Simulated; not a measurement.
SnS (rocksalt), 2 atoms and 20 valence electrons in a cell of about 49 Å³, was run 18 times, each time on 2 threads of Arm Neoverse V2 (shared host). The times are single readings and vary with the host's load.

```csv
run,k mesh,irreducible k,cutoff (eV),plane waves,bands,SCF iterations,wall time,peak host memory (GiB)
"relaxation, PBE",8×8×8,29,420,941,14,56,?,?
"relaxation, r2SCAN",8×8×8,29,500,1243,14,25,6.6 s,0.45
"bands, PBE",8×8×8,29,420,941,14,6,?,?
"single point, r2SCAN",8×8×8,29,500,1243,14,7,?,?
"single point, HSE06",6×6×6,16,420,941,14,13,?,?
"single point, PBE+SOC",8×8×8,29,420,941,28,7,4.7 s,0.42
"single point, PBE0",6×6×6,16,420,941,14,13,58 s,1.2
"single point, LDA",8×8×8,29,420,941,14,6,?,?
"relaxation, PBEsol",8×8×8,29,420,941,14,30,?,?
"Γ phonons, PBEsol",6×6×6,30,420,941,14,12,?,?
"field response, r2SCAN",6×6×6,30,500,1243,14,14,?,?
"field response, PBE",6×6×6,30,420,941,14,14,59 s,1.3
"G0W0, PBE, 362 empty bands, 220 eV",4×4×4,8,420,941,14,6,60 s,0.54
"relaxation, LDA",8×8×8,29,420,893,14,30,2.6 s,0.29
"single point, HSE06+SOC",4×4×4,8,420,941,28,12,97 s,1.1
"relaxation, HSE06",6×6×6,16,420,941,14,50,?,?
"single point, Hartree-Fock",6×6×6,16,420,941,14,21,64 s,1.2
"single point, r2SCANh",6×6×6,16,500,1243,14,11,69 s,1.7
```

(1) Estimate the missing times and memories.

Answers

(1)

| run | wall time | peak host memory (GiB) |
| --- | --- | --- |
| bands, PBE | 1.1 s | 0.28 |
| single point, HSE06 | 59 s | 1.2 |
| relaxation, PBEsol | 2.8 s | 0.3 |
| relaxation, HSE06 | 59 s | 1.3 |
| single point, r2SCAN | 2.2 s | 0.39 |
| Γ phonons, PBEsol | 62 s | 1.3 |
| relaxation, PBE | 4.2 s | 0.29 |
| field response, r2SCAN | 2.9 min | 1.7 |
| single point, LDA | 0.8 s | 0.27 |

Only the levels marked +SOC include spin-orbit coupling.

PBE's least gap lies off this mesh and is smaller, so the gaps on the mesh aren't the band edges.
